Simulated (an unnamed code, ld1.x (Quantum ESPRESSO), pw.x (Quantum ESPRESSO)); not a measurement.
Equation-of-state test of one RRKJ potential (B (Z = 5))

ld1.x (Quantum ESPRESSO) 7.5 input, shortened:

```
&input
   title='B', zed=5., rel=1, dft='PBE', iswitch=3,
   config='[He] 2s2 2p1 3d-2'
 /
 &inputp
   pseudotype=2, tm=.false., lloc=0,
   nlcc=.true., new_core_ps=.true., rcore=1.20
 /
3
2P  2  1   1.00   0.00  3.70  3.70  0.0
3D  3  2  -2.00   0.45  3.95  3.95  0.0
2S  1  0   2.00   0.00  1.35  1.35  0.0
 &test
   configts(1)='2s2 2p1'
 /
```

Atomic tests: cutoffs needed: 21 Ry and 55 Ry (the cutoffs (Ry, on a coarse ladder) from which the occupation-weighted sum of valence levels, in a spherical-Bessel basis at the reference potential, stays within 10 and 1 mRy of its value at 400 Ry); ghost test: no extra level below or beside the all-electron valence levels (p, d, s, f tested) (spherical-Bessel basis up to 400 Ry, 20 bohr box); configuration tests: 1 of 7 tests not solved or not reliable.

Crystal test: fcc B in pw.x 7.5, no spin, 18³ k-points, Fermi–Dirac smearing 0.01 Ry, cutoffs 70/280 Ry. The reference is all-electron LAPW (unnamed code) with the same functional, mesh and smearing; V0 and B0 come from Birch–Murnaghan fits to the pressures at five volumes. Errors are pseudo minus all-electron; Δ is the rms difference of the E(V) curves that follow from these fits, minima aligned, over ±6 % about the mean V0. Mesh and smearing are coarse, so the numbers serve the comparison and aren't converged zero-temperature values; the lattice is a test structure that the element need not adopt.

```
V (Å³/atom)  P all-electron (GPa)  P pseudo (GPa)
      5.603                 14.83         -232.73
      5.751                  6.76         -224.60
      5.898                 -0.40         -216.31
      6.045                 -6.74         -207.97
      6.193                -12.37         -199.67
```

All-electron: a0 = 2.867 Å (V0 = 5.89 Å³/atom), B0 = 270.8 GPa.

Pseudopotential: converged, but broken (pressure over 100 GPa off). The pressure does not cross zero within the volumes sampled, so no fit is given. The largest radius (3.95 bohr) exceeds half the bond length (1.92 bohr), so the spheres overlap, which is one possible source of error among others. The pseudo pressure rises with volume over the whole range, a mechanical instability. Atomic configuration tests: 1 of 7 tests not solved or not reliable. A pressure error of this size marks a broken potential; the numbers have no physical meaning.

**Question.** At the middle volume, how do free energy and pressure move when the wave cutoff is lowered (ecutrho kept at four times it)?

**Answer.**

```
cutoff (Ry)  shift of F (meV/atom)  shift of P (GPa)
         32                  +24.0             +0.42
         42                  +15.8             -0.40
         56                   +4.6             -0.47
```

The run at the middle volume (195 k-points, 6 iterations) took about 7.3 s on one core of a shared host (Intel(R) Xeon(R) Platinum 8488C, 192 threads, 744 GiB, load 142).
